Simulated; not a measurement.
Two states of CrCu2SnO4

```xyz
8
Lattice="3.2285 0.0054 0.0084 -1.6095 2.7300 -0.0049 0.0323 -0.0032 12.2697" Properties=species:S:1:pos:R:3 pbc="T T T"
Cu    0.0476    1.6176    2.8417
Cu    1.9361    1.1960    9.1783
O    -0.0797    1.6795    1.2485
O     1.6763    0.4989    7.1472
O     0.2845    1.7346    5.2677
O     1.5177    0.9363   11.1894
Cr    1.6147    2.6052   12.2133
Sn    1.5782    2.7185    6.2997
```

The numbers come from plane-wave PAW DFT: PBE, with U_eff = 5.68 eV on Cr d, U_eff = 6.11 eV on Cu d (all-electron-ortho-atomic projectors), 420 eV, 6×7×2 (shifted by 0, 0.5, 0.5 steps) k points, cold occupations (width 0.0467 eV). Nothing was relaxed.

State A: no moments (no spin polarisation). State B: Cr7 down (collinear spin).

Question: Compare the two self-consistent states.

Answer: State B is lower by 396.5 meV an atom at zero smearing.

| state | free energy (meV/atom) | largest moment in a small sphere (μB) | net moment (μB/cell) | gap on mesh (eV) | pressure (GPa) | largest force (eV/Å) |
| --- | --- | --- | --- | --- | --- | --- |
| A | 396.5 | 0.00 | 0.00 | metal | 12.1 | 8.33 |
| B | 0.0 | 2.80 | 3.28 | metal | 13.3 | 8.80 |

Origin: a cell with a point defect, so it need not be a known compound. Caveats: another magnetic order, which this cell may not hold, can open a gap; the k mesh is coarse if the cell is a metal; atoms or cell far from equilibrium.

Timing: of two timed runs behind this (inputs of 8 atoms), the shorter took 2.8 min of wall time and the longer 4 min, on one thread (processor not recorded). The program was a development build.
